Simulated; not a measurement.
The elements of this relaxed trial crystal are hidden behind letters.

```
lattice vectors (Å)
  -2.4861    2.4861    4.7662
   2.4861   -2.4861    4.7662
   2.4861    2.4861   -4.7662
fractional positions
X 0.3750 0.9848 0.1098
X 0.7348 0.1250 0.1098
X 0.0152 0.6250 0.8902
X 0.8750 0.2652 0.8902
Z 0.4531 0.9531 0.9062
Z 0.2969 0.7031 0.0000
Z 0.1224 0.1224 0.0000
Z 0.6276 0.1276 0.5000
Z 0.8776 0.8776 0.0000
Z 0.8724 0.3724 0.5000
Z 0.7031 0.2969 0.0000
Z 0.0469 0.5469 0.0938
```

Level of theory: DFT PBE, scalar-relativistic, plane waves, PAW. The final run on the 12-atom cell used 420 eV, a Γ-centred 6×6×6 mesh, 0.02 eV smearing and no spin polarisation.

```
Space group                               : I4_122 (No. 98)
Conventional cell                         : a = 4.972 Å, c = 9.532 Å
Volume per atom                           : 9.82 Å³
Density                                   : 0.62 g/cm³
Energy over the elements                  : +0.029 eV/atom
Gap on the 6×6×6 mesh of the 12-atom cell : 4.76 eV
```

Energies are uncorrected and count from the elements' standard states at the same level.

Task: X is an s-block element of period 2 and Z is an s-block element of period 1. Which elements are they?

Result: X = Be, Z = H, so the formula is BeH2. Density times volume gives a mean mass of 0.62 × 9.82/1.6605 = 3.7 u per atom, and this set has 3.7 u. Among the elements that the hints allow, only these give it. Around Be lie 4 H at 1.43–1.44 Å; H on its first site is surrounded by 2 Be at 1.44 Å; around H on its second site lie 2 Be at 1.43 Å.

Kohn–Sham gaps at this level usually fall short of measured ones. A later test with randomly moved atoms led to a structure 26 meV/atom lower, so this end is a saddle point or a shallow minimum.

Wall times with 12 atoms in the input, where recorded: PBE single point, 1.2 s; PBE cell relaxation, 3.1 s. They ran on 4 threads of Arm Neoverse V2. Launch command: `dft run input.yaml --threads 4 --pin off --max-ram 8192MiB --backend cpu --events-out ev --progress --plain --runs-dir out`. The times give a sense of scale, and aren't a controlled comparison. The hosts were shared, so the times are rough. The program was a development build.
